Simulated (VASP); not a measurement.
Input of a VASP 6.6.1 run:

The input INCAR:

```
PREC = Accurate
ENCUT = 400
EDIFF = 1E-7
ISMEAR = 0
SIGMA = 0.05
LREAL = Auto
LASPH = True
NELM = 60
ALGO = Fast
ISIF = 2
LWAVE = False
LCHARG = False
GGA = RP
IVDW = 12
NBANDS = 148
ISYM = 0
NCORE = 4
```

Contents of KPOINTS:

```
regular mesh
0
Gamma
  1 1 1
```

Contents of POSCAR:

```
Si49H20                                 
1.0
    7.6805938572      7.6805938572      0.0000000000
   -7.6805938572      7.6805938572      0.0000000000
    0.0000000000      0.0000000000     23.4276500000
  Si              H             
    49    20
Selective dynamics
Direct
     0.6850347753211871    0.3150153620507258    0.4099212245049227   T   T   T
     0.8140879032177110    0.6823086125087277    0.4098382300703891   T   T   T
     0.0494575251793559    0.9506349023477090    0.4285077640363855   T   T   T
     0.3177084997107052    0.1859584836266453    0.4098259411213017   T   T   T
     0.9631238130968058    0.5402075739962406    0.4384004540630693   T   T   T
     0.2057059286441584    0.7942373151416487    0.4273986491909372   T   T   T
     0.4597996088514659    0.0369544983613372    0.4383288289052238   T   T   T
     0.5389886461796347    0.4610317332339369    0.4399435344686304   T   T   T
     0.8742940676429313    0.3902786179083638    0.3774047018451507   T   T   T
     0.8831998782677067    0.8717341930385263    0.3755857088897857   T   T   T
     0.1282945721532796    0.1168451462331367    0.3755792918191057   T   T   T
     0.3878951577929991    0.3768038259019415    0.3780237493416749   T   T   T
     0.1131141077713336    0.6304418437150039    0.3770923177776461   T   T   T
     0.3695882174013053    0.8867855053293532    0.3771076893167191   T   T   T
     0.6097478304385928    0.1257712083642060    0.3773671211172952   T   T   T
     0.6232438279305865    0.6121223210175204    0.3780194747794687   T   T   T
     0.9983259047588422    0.2521937242962217    0.3240126214479823   T   T   T
     0.0023398691174911    0.7497629710350041    0.3120342979164198   T   T   T
     0.2502720302381957    0.9976352078110540    0.3120542980561832   T   T   T
     0.4983655709383502    0.2511443861430550    0.3124586363502078   T   T   T
     0.2487772957848715    0.5012538653114448    0.3252071153485192   T   T   T
     0.4987969907284488    0.7512149379892529    0.3251942676933786   T   T   T
     0.7478451557486639    0.0016983246474418    0.3240102789338180   T   T   T
     0.7489135013979983    0.5016267192348364    0.3124670061406560   T   T   T
     0.8727097548743821    0.1273196906804029    0.2645109319328354   T   T   T
     0.8759723421339466    0.6250436082709732    0.2568148418738093   T   T   T
     0.1236767421996808    0.8763369750730197    0.2556440100232161   T   T   T
     0.3749596711044625    0.1240231953898556    0.2568229284339408   T   T   T
     0.1263147320229854    0.3746381011087764    0.2646403670638181   T   T   T
     0.3730421046711099    0.6269643136816555    0.2651562683753076   T   T   T
     0.6253900744570514    0.8737066722126064    0.2646390366951388   T   T   T
     0.6226138535246601    0.3774239285339028    0.2565868650495125   T   T   T
     0.7503273388271192    0.2496808706979278    0.2025659164868258   T   T   T
     0.7482702343063539    0.7518766274734250    0.2025704303669822   T   T   T
     0.9956412513304532    0.0043678352842831    0.2025008623360582   T   T   T
     0.2481261264791386    0.2517254105190558    0.2025729155474241   T   T   T
     0.0029478006266232    0.4973599072196831    0.2028077289613337   T   T   T
     0.2514418303885252    0.7485577246052693    0.2022933962644554   T   T   T
     0.5026418964912677    0.9970596787290652    0.2028091645486515   T   T   T
     0.4954363101666276    0.5045699992544034    0.2026981231222590   T   T   T
     0.8750000000000000    0.3750000000000000    0.1455075519999980   F   F   F
     0.8750000000000000    0.8750000000000000    0.1455075519999980   F   F   F
     0.1250000000000000    0.1250000000000000    0.1455075519999980   F   F   F
     0.3750000000000000    0.3750000000000000    0.1455075519999980   F   F   F
     0.1250000000000000    0.6250000000000000    0.1455075519999980   F   F   F
     0.3750000000000000    0.8750000000000000    0.1455075519999980   F   F   F
     0.6250000000000000    0.1250000000000000    0.1455075519999980   F   F   F
     0.6250000000000000    0.6250000000000000    0.1455075519999980   F   F   F
     0.2549961241253126    0.7446329117268577    0.5223659146352354   T   T   T
     0.9516281893000027    0.2983718106999973    0.1067115139999970   F   F   F
     0.7983718106999973    0.4516281893000027    0.1067115139999970   F   F   F
     0.9516281893000027    0.7983718106999973    0.1067115139999970   F   F   F
     0.7983718106999973    0.9516281893000027    0.1067115139999970   F   F   F
     0.2016281893000027    0.0483718106999973    0.1067115139999970   F   F   F
     0.0483718106999973    0.2016281893000027    0.1067115139999970   F   F   F
     0.4516281893000027    0.2983718106999973    0.1067115139999970   F   F   F
     0.2983718106999973    0.4516281893000027    0.1067115139999970   F   F   F
     0.2016281893000027    0.5483718106999973    0.1067115139999970   F   F   F
     0.0483718106999973    0.7016281893000027    0.1067115139999970   F   F   F
     0.4516281893000027    0.7983718106999973    0.1067115139999970   F   F   F
     0.2983718106999973    0.9516281893000027    0.1067115139999970   F   F   F
     0.7016281893000027    0.0483718106999973    0.1067115139999970   F   F   F
     0.5483718106999973    0.2016281893000027    0.1067115139999970   F   F   F
     0.7016281893000027    0.5483718106999973    0.1067115139999970   F   F   F
     0.5483718106999973    0.7016281893000027    0.1067115139999970   F   F   F
     0.3854520338611633    0.7799898940680036    0.5344089890010327   T   T   T
     0.1726160207692761    0.8119220591723437    0.5628562295548851   T   T   T
     0.2398751351932268    0.6092900076943980    0.5315903520260601   T   T   T
     0.0124541161723247    0.9876189226059359    0.4878090062739190   T   T   T
```

Potentials or basis: VASP PAW PBE potentials, release 64 (Si, H).

The run is started by

```console
$ cat potpaw_PBE.64/Si/POTCAR potpaw_PBE.64/H/POTCAR > POTCAR
$ mpirun -np 8 vasp_gam > vasp.out
```

Task: Predict the dispersion energy per atom.

Result: -0.779 eV.

Task: Estimate the band gap on the k mesh.

Result: 0.53 eV, direct.

Forces in eV/Å, atoms in the order of the input:
```
Si  -0.006  0.000 -0.002
Si  -0.003  0.025  0.088
Si   0.287  0.000 -0.371
Si  -0.002 -0.025  0.089
Si  -0.020  0.047 -0.369
Si  -0.154  0.000 -0.243
Si  -0.021 -0.047 -0.370
Si   0.017  0.000 -0.375
Si  -0.116  0.198 -0.261
Si   0.142  0.198 -0.271
Si   0.142 -0.197 -0.271
Si   0.137  0.247 -0.259
Si  -0.196 -0.020 -0.120
Si  -0.197  0.020 -0.120
Si  -0.115 -0.198 -0.261
Si   0.138 -0.247 -0.259
Si  -0.006  0.006 -0.119
Si   0.063  0.116 -0.008
Si   0.064 -0.115 -0.008
Si   0.026  0.048 -0.208
Si  -0.016  0.007 -0.097
Si  -0.016 -0.007 -0.097
Si  -0.006 -0.006 -0.119
Si   0.026 -0.047 -0.208
Si   0.014  0.000 -0.003
Si  -0.006  0.007  0.077
Si  -0.014  0.000  0.036
Si  -0.006 -0.006  0.078
Si  -0.010 -0.014  0.004
Si   0.008  0.000 -0.006
Si  -0.010  0.014  0.003
Si  -0.013  0.000  0.068
Si  -0.017  0.000  0.154
Si   0.037 -0.005  0.147
Si   0.038  0.000  0.159
Si   0.037  0.005  0.147
Si  -0.015  0.005  0.151
Si  -0.016  0.000  0.155
Si  -0.014 -0.005  0.151
Si   0.026  0.000  0.151
Si   0.242  0.026  0.263
Si  -0.326 -0.016  0.215
Si  -0.326  0.017  0.215
Si  -0.304  0.000  0.244
Si   0.275  0.000  0.211
Si   0.274  0.000  0.211
Si   0.242 -0.026  0.263
Si  -0.306  0.000  0.243
Si  -0.060 -0.001 -0.238
H   -0.295 -0.023  0.035
H    0.277  0.022  0.112
H   -0.272  0.027  0.129
H    0.305 -0.026  0.013
H   -0.272 -0.027  0.130
H    0.305  0.026  0.013
H   -0.271  0.025  0.126
H    0.312 -0.030  0.024
H   -0.308  0.008  0.024
H    0.281 -0.016  0.109
H   -0.308 -0.008  0.024
H    0.281  0.016  0.110
H   -0.295  0.023  0.036
H    0.277 -0.022  0.112
H   -0.271 -0.025  0.126
H    0.312  0.030  0.023
H    0.009  0.003 -0.003
H    0.000 -0.006  0.009
H    0.013  0.001 -0.007
H    0.001  0.000 -0.007
```

Caveat: the PAW data sets were made with another functional, which shifts forces and pressure a little. As with any semilocal functional, this RPBE gap is likely too small.

Run time: the RPBE+D3(BJ) single point behind this (69 atoms in its input) took 1.7 min of wall time on 8 MPI ranks of Intel Xeon 6975P-C (Granite Rapids). The host was shared with other jobs, which can slow a run.
